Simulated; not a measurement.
An input:

```yaml
crystal:
  lattice:
    - [2.8542457327, 0.0, 0.0]
    - [-1.4271228663, 2.4718493132, 0.0]
    - [0.0, 0.0, 10.8139834799]
  atoms:
    - { symbol: As, position: [1.0, 0.0, 0.0] }
    - { symbol: As, position: [1.0, 0.0, 0.5] }
    - { symbol: As, position: [0.3333333333, 0.6666666667, 0.25] }
    - { symbol: As, position: [0.6666666667, 0.3333333333, 0.75] }
hamiltonian:
  xc: blyp
  pseudopotentials:
    kind: paw
    paw:
      As: "pseudopotentials/As.paw"
basis:
  ecutwfc: 420
  fft_grid_basis: typed
kpoints:
  mp_grid: { grid: [14, 14, 4], shift: [0, 0, 0] }
magnetization:
  spin_polarized: false
scf:
  occupations: { method: fermi_dirac, width: 0.1 }
  lower_state_search: "off"
output:
  stress: true
  write_density: true
  write_potential: true
  elf: true
  volumetric_format: npy
```

Output

```
Engine: dft, aarch64-unknown-linux-gnu
Pseudopotentials: kind: paw
Pseudopotential: As, paw, valence charge 15, recommended cutoff 420 eV (normal) 
Functional definition: BLYP
  parameter beta = 0.0042
  parameter a = 0.04918
  parameter b = 0.132
  parameter c = 0.2533
  parameter d = 0.349
  exchange = b88_x(beta = beta)
  correlation = lyp_c(a = a, b = b, c = c, d = d)
Crystal: 4 atoms, lattice volume = 76.296 Å³
Basis set: ecut = 420 eV, 1477 PW (Γ), exchange–correlation on 40×40×150 points (8 copies of the dense FFT grid, shifted against one another)
Bands: 36, of which v1, the nominal top of the filled ones, is band 30 counted from 1 (29 counted from 0)
Symmetry: 24 space group operations
Space group: P63/mmc (ITA 194), of the structure as read, at distance tolerance 4.2e-5 Å
k-points: 72 of 784
Non-local potential: As, projectors of the file, l = 0: 2, l = 1: 2, l = 2: 3, l = 3: 1
PAW form: soft (Blöchl's): semilocal exchange-correlation on the pseudo side does not see the compensation charge
PAW frozen core: As, regenerated for the run's functional, and the local potential with it (the file was generated under x = pbe(κ = 0.804, μ = 0.2195149727645171), c = pbe(β = 0.06672455060314922))
PAW one-centre angular grid: As, 590 points (default); XC on 64 Gauss nodes
Initial density: superposition of atomic densities (neutral atoms: chi_scale 0, normalization atom), corrected by the library's trained network
Initial wavefunctions: pseudopotential atomic-orbital guess
Functional: x = b88, c = lyp
SCF iter   1: F=—  HF=-19463.863604 eV  |F-HF|=—  |Δ(HF+E_count)|=         —  Δρ=9.62e-3  dr2=6.63e-2  ethr=1.77e-3  ⟨swp⟩=5.4  Hψ=9200  notcnv=0
SCF iter   2: F=—  HF=-19463.847958 eV  |F-HF|=—  |Δ(HF+E_count)|=   1.56e-2  Δρ=6.07e-3  dr2=2.91e-2  ethr=1.10e-4  ⟨swp⟩=1.0  Hψ=3168  notcnv=0
SCF iter   3: F=—  HF=-19463.838232 eV  |F-HF|=—  |Δ(HF+E_count)|=   9.73e-3  Δρ=1.06e-3  dr2=7.58e-4  ethr=4.84e-5  ⟨swp⟩=2.0  Hψ=3263  notcnv=0
SCF iter   4: F=—  HF=-19463.837919 eV  |F-HF|=—  |Δ(HF+E_count)|=   3.13e-4  Δρ=5.04e-4  dr2=1.29e-4  ethr=1.26e-6  ⟨swp⟩=2.0  Hψ=4657  notcnv=0
SCF iter   5: F=—  HF=-19463.837936 eV  |F-HF|=—  |Δ(HF+E_count)|=   1.70e-5  Δρ=1.07e-4  dr2=8.50e-6  ethr=2.15e-7  ⟨swp⟩=2.0  Hψ=4419  notcnv=0
SCF iter   6: F=—  HF=-19463.837947 eV  |F-HF|=—  |Δ(HF+E_count)|=   1.07e-5  Δρ=3.85e-5  dr2=1.50e-6  ethr=1.42e-8  ⟨swp⟩=2.0  Hψ=4706  notcnv=0
SCF iter   7: F=—  HF=-19463.837947 eV  |F-HF|=—  |Δ(HF+E_count)|=   6.52e-8  Δρ=1.82e-5  dr2=2.44e-7  ethr=2.51e-9  ⟨swp⟩=2.0  Hψ=4708  notcnv=0
SCF iter   8: F=-19463.837947 eV  HF=-19463.837947 eV  |F-HF|=7.43e-9  |Δ(HF+E_count)|=   1.00e-7  Δρ=4.18e-6  dr2=1.11e-8  ethr=1.67e-10  ⟨swp⟩=7.9  Hψ=15763  notcnv=0
SCF 1 converged in 8 iterations: F = -19463.837947 eV  dr2 = 1.11e-8
SCF converged after 8 iterations
Free energy (F): -19463.837947 eV
Harris-Foulkes:  -19463.837947 eV  (|F-HF|=7.43e-9)
Internal energy: -19463.760288 eV  (E = F + TS)
E sigma→0 (E₀):  -19463.799117 eV
Entropy (-TS):   -0.077659 eV (-19.415 meV/atom)
Fermi energy:    12.849621 eV
--- Per-component energies (eV) ---
  E_band       = -799.782582
  E_kinetic    = 414.356425
  E_local      = -5867.499407  (includes V_loc(G=0)·N_el)
  E_nonlocal   = -2694.486615
  E_hartree    = 3359.875391
  E_xc         = -313.126395
  E_vxc        = -310.640375  (∫ρ·V_xc dr)
  E_paw        = -7384.335954  (= ΣΔE_a)
  E_vpaw       = 938.733860  (= ΣTr[D̂ρ^β])
  E_aug_tail   = 0.000038  (compensation charges beyond the density's cutoff)
  E_ewald      = -6979.326249
  E_core_change = 0.782478  (= ΣΔE_core)
  E_smearing   = -0.077659  (= −TS)
  E_closure    = -0.000000  (closes the sum)
  Σ components = -19463.837947   (vs F -19463.837947, Δ=0.00e0)
--- Stress (GPa, compression-positive) ---
       11.580523       0.000000      -0.000000
        0.000000      11.580523       0.000000
       -0.000000       0.000000       7.539057
  P = ⅓ Tr σ = 10.2334 GPa (102.334 kbar)
--- Band table (eV; the first three rows and the last of 72) ---
  k-point 0: bands = ["-23.3775", "-23.3775", "-23.3774", "-23.3774", "-23.3553", "-23.3545", "-23.3507", "-23.3507", "-23.3503", "-23.3503", "-23.3254", "-23.3248", "-23.3247", "-23.3247", "-23.3234", "-23.3234", "-23.2951", "-23.2951", "-23.2941", "-23.2941", "-2.2922", "-1.2503", "-1.2244", "0.5437", "6.1655", "10.2785", "10.2914", "16.0471", "18.5582", "18.5582", "19.0294", "19.0294", "19.0335", "19.0335", "19.5832", "19.5832"]
  k-point 1: bands = ["-23.3775", "-23.3775", "-23.3774", "-23.3774", "-23.3552", "-23.3546", "-23.3506", "-23.3506", "-23.3503", "-23.3503", "-23.3253", "-23.3249", "-23.3245", "-23.3245", "-23.3236", "-23.3236", "-23.2949", "-23.2949", "-23.2942", "-23.2942", "-2.2236", "-1.6863", "-0.7005", "0.3446", "6.5138", "8.7394", "11.9849", "15.3059", "18.5922", "18.5922", "18.8430", "18.8430", "19.2309", "19.2309", "19.5373", "19.5373"]
  k-point 2: bands = ["-23.3775", "-23.3775", "-23.3775", "-23.3775", "-23.3549", "-23.3549", "-23.3505", "-23.3505", "-23.3505", "-23.3505", "-23.3251", "-23.3251", "-23.3241", "-23.3241", "-23.3241", "-23.3241", "-23.2946", "-23.2946", "-23.2946", "-23.2946", "-2.0195", "-2.0195", "-0.1338", "-0.1338", "7.4378", "7.4378", "13.7358", "13.7358", "18.6907", "18.6907", "18.6907", "18.6907", "19.4106", "19.4106", "19.4106", "19.4106"]
  k-point 71: bands = ["-23.3566", "-23.3566", "-23.3446", "-23.3446", "-23.3438", "-23.3438", "-23.3399", "-23.3399", "-23.3301", "-23.3301", "-23.3238", "-23.3238", "-23.3165", "-23.3165", "-23.3103", "-23.3103", "-23.3065", "-23.3065", "-23.2884", "-23.2884", "3.7374", "3.7374", "4.1016", "4.1016", "8.1001", "8.1001", "8.8410", "8.8410", "9.3941", "9.3941", "10.3578", "10.3578", "13.4601", "13.4601", "14.1691", "14.1691"]
```

The BLYP equation of state behind this (4 atoms in its input) took 6.7 s (wall time) on 2 threads of Arm Neoverse V1. The host was shared, so the time is rough. The program was a development build.
